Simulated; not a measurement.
## ScAs (rocksalt structure)

**The experiment.** The Crystallography Open Database holds a cell as deposited of cubic ScAs (space group Fm-3m), temperature not stated (1977): a = 5.464 Å, 20.39 Å³/atom.

Level of theory: DFT, PBE, scalar-relativistic, no spin polarisation; plane waves to 420 eV with PAW datasets, Γ-centred 10×10×10 mesh, 0.05 eV Gaussian smearing. The datasets are the program's generated set soft_2.

```
Sc As
1.0
     0.00000    2.74183    2.74183
     2.74183    0.00000    2.74183
     2.74183    2.74183    0.00000
Sc As
1 1
Direct
  0.50000 0.50000 0.50000
  0.00000 0.00000 0.00000
```

The start was a prototype's sites filled with these elements; the Crystallography Open Database holds the compound in this structure.

The geometry was relaxed with PBE and stays fixed; the gap of the first row includes a band path, the others are on their meshes. A negative pressure means that the level wants a smaller cell.

```tsv
level	k-mesh	gap (eV)	P (GPa)	rough cost (core-min)
PBE	10×10×10	metal	0.0	–
PBE with spin–orbit coupling	10×10×10	metal	0.0	0.3
PBEsol	10×10×10	metal	-3.5	0.04
LDA	10×10×10	metal	-6.2	0.05
```

Give the gap and the pressure for r²SCAN (10×10×10, 500 eV).

Gap zero (metallic), pressure -0.4 GPa; cost roughly 7 core-seconds.

**Reading the ladder.**

To first order a pressure P at this geometry moves the equilibrium volume by ΔV/V ≈ P/B0, with B0 = 85 GPa from PBE's equation of state: r²SCAN −0.39/84.8 = −0.5 %, about 20.5 Å³/atom; PBEsol −3.46/84.8 = −4.1 %, about 19.8 Å³/atom; LDA −6.18/84.8 = −7.3 %, about 19.1 Å³/atom (from 20.61). These are estimates, not relaxations, and those over 6 % overshoot where the cell shrinks, since it stiffens.

The database's cell has 20.39 Å³/atom; among these estimates r²SCAN comes closest.

The pressures rise from LDA over PBEsol to PBE. The gradient terms favour an uneven density and so weaken the binding; PBEsol's are smaller than PBE's, and LDA has none.

**Comparison.** The computed cell (5.484 Å, 20.61 Å³/atom) differs from the database's by +1.1 % in volume, about +0.4 % in length. PBE usually overestimates volumes by a few per cent.

Pressures are a third of the stress tensor's trace; costs are rough, on shared cores (Arm Neoverse V1).

ScAs comes out metallic at every level, although the formal count Sc³⁺/As³⁻ fills the As 4p shell and leaves Sc 3d empty. The likely reason is band overlap: in rocksalt pnictides of the group 3 metals, the anion p states peak at the zone centre while the metal d band dips at the zone boundary, giving a compensated semimetal. Arsenic's 4p levels lie higher than nitrogen's 2p, which favours this overlap over the gap known in ScN. Spin–orbit coupling doesn't remove the metallic state, and its effect on the pressure is negligible, as expected when the bonding p shell is nearly full and its splitting largely averages out.

The agreement on a zero gap is weaker evidence than it looks, since all these functionals are semilocal and tend to place empty d states too low against filled p states. The overlap is therefore probably exaggerated, and the calculation doesn't settle whether a small gap would open with nonlocal exchange or a quasiparticle treatment.
